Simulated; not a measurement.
## KBiF2: reading a single point

```
CELL_PARAMETERS angstrom
4.01393 4.05085 0.00000
4.01393 -4.05085 0.00000
3.50499 0.00000 -5.02428
ATOMIC_POSITIONS crystal
F 0.53800 0.90600 0.72600
F 0.09400 0.46200 0.77400
F 0.46200 0.09400 0.27400
F 0.90600 0.53800 0.22600
Bi 0.14470 0.85530 0.75000
Bi 0.85530 0.14470 0.25000
K 0.61660 0.38340 0.75000
K 0.38340 0.61660 0.25000
```

The numbers come from plane-wave PAW DFT: PBE, no spin polarisation, 420 eV, 5×5×5 Γ-centred k points, cold occupations (width 0.1094 eV). Nothing was relaxed.

(1) Which atom feels the largest force, and which way?

(2) Is it stable against the elements?

(3) Is there a gap?

(4) What do density and ELF say about some of the short contacts?

(5) How is the charge shared?

(6) Is the cell too large or too small?

Origin: a known structure type with other elements, at an estimated volume, so it need not be a known compound. Caveats: many states at the Fermi level without spin polarisation, so a magnetic state may lie lower; atoms or cell far from equilibrium.

Results:

(1) The largest is on Bi5 (and as large on other atoms): 3.54 eV/Å, components (0.00, -3.54, 0.00). It makes 129° with the line to a nearest neighbour, F2 at 2.20 Å.

(2) -1.48 eV an atom against the elements' usual phases (free molecules for gases, crystals otherwise, with no correction for O₂ or N₂), so it is bound against them; other compounds may still compete. Relaxing would lower it.

(3) It is a metal, with about 3.6 states/eV a cell as the mean within 0.25 eV of the Fermi level, mostly Bi p (71 %) and F p (14 %).

(4) F–Bi at 2.20 Å: least valence density 0.54 e/Å³ and ELF 0.19 there. K–F at 2.69 Å: least valence density 0.11 e/Å³ and ELF 0.04 there. Both are smooth PAW fields, read partly inside the augmentation spheres.

(5) Bader charges in e: K +0.81, Bi +0.86, F -0.83. In the mean Bi gives up most and F takes most.

(6) The pressure is 10.2 GPa (compression positive), so with the atoms held at these fractions the cell would first expand; the forces are large, so a full relaxation may end otherwise. The principal stresses 5.6, 8.6, 16.5 GPa differ, so its shape would change too.

The run behind this (8 atoms in its input) needed 2.2 min on one thread (processor not recorded). The program was a development build.
